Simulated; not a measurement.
CuCl in the rocksalt structure, relaxed with r2SCAN: it is cubic, Fm-3m (No. 225); a = 5.082 Å in the conventional setting, 16.40 Å³ an atom. Around Cu lie 6 Cl at 2.54 Å; around Cl lie 6 Cu at 2.54 Å. The cell was then strained (x, y and z are the cube axes), with the atoms relaxed again; stress is positive in compression. No spin polarisation and no zero-point or thermal motion; the cell was built from a prototype and may be hypothetical.

- Uniaxial +1.98 % along z, other directions held: r2SCAN's stress changes by -1.27 GPa along the strain and -1.17 GPa across it.
- Isotropic -0.71 % on every length: the pressure changes by +1.51 GPa, and the HSE06 gap (L → Γ) goes from 2.323 to 2.388 eV.
- Uniaxial strain of -1.56 % along [111], atoms relaxed: the xy stress changes by +0.133 GPa.

Question: Estimate C₁₁, C₁₂ and the bulk modulus from the uniaxial step.

Answer: With compression positive, C₁₁ ≈ −Δσ∥/ε = (+1.27)/(+0.0198) = 64 GPa and C₁₂ ≈ (+1.17)/(+0.0198) = 59 GPa; B = (C₁₁ + 2C₁₂)/3 = 61 GPa. A one-sided step carries third-order terms: it reads low by some per cent.

Question: What bulk modulus does the isotropic step give?

Answer: Δ ln V = 3 ln(0.9929) = -0.0214, so B ≈ −ΔP/Δ ln V = 71 GPa, against 61 GPa from C₁₁ and C₁₂; one-sided steps of finite size carry third-order terms.

Question: Give the volume deformation potential of that gap and its pressure coefficient.

Answer: a_V = ΔE_g/Δ ln V = (+0.065)/(-0.0214) = -3.04 eV; dE_g/dP = −a_V/B = +43 meV/GPa, with HSE06's gap and r2SCAN's modulus.

Question: Estimate C₄₄.

Answer: A strain ε along [111] has ε_xy = ε/3 = -0.00520, an engineering shear of 2ε/3, so C₄₄ ≈ −Δσ_xy/(2ε/3) = 13 GPa, atoms relaxed.

The meshes of the hybrids are coarse, so their gaps aren't converged to the digits shown.

Wall time of the runs with 2 atoms in the input: r2SCAN single point (4 runs), 1.6 to 3.4 s each; HSE06 single point (2 runs), 30 to 38 s each. They ran on 2 to 4 threads of Arm Neoverse N1 or Arm Neoverse V2 (where recorded). Launch command of the longest: `dft run input.yaml --threads 4 --pin off --max-ram 3686MiB --backend cpu --events-out ev --progress --plain --runs-dir out`. The times give a sense of scale, and aren't a controlled comparison. Some hosts were shared, and the program was a development build.
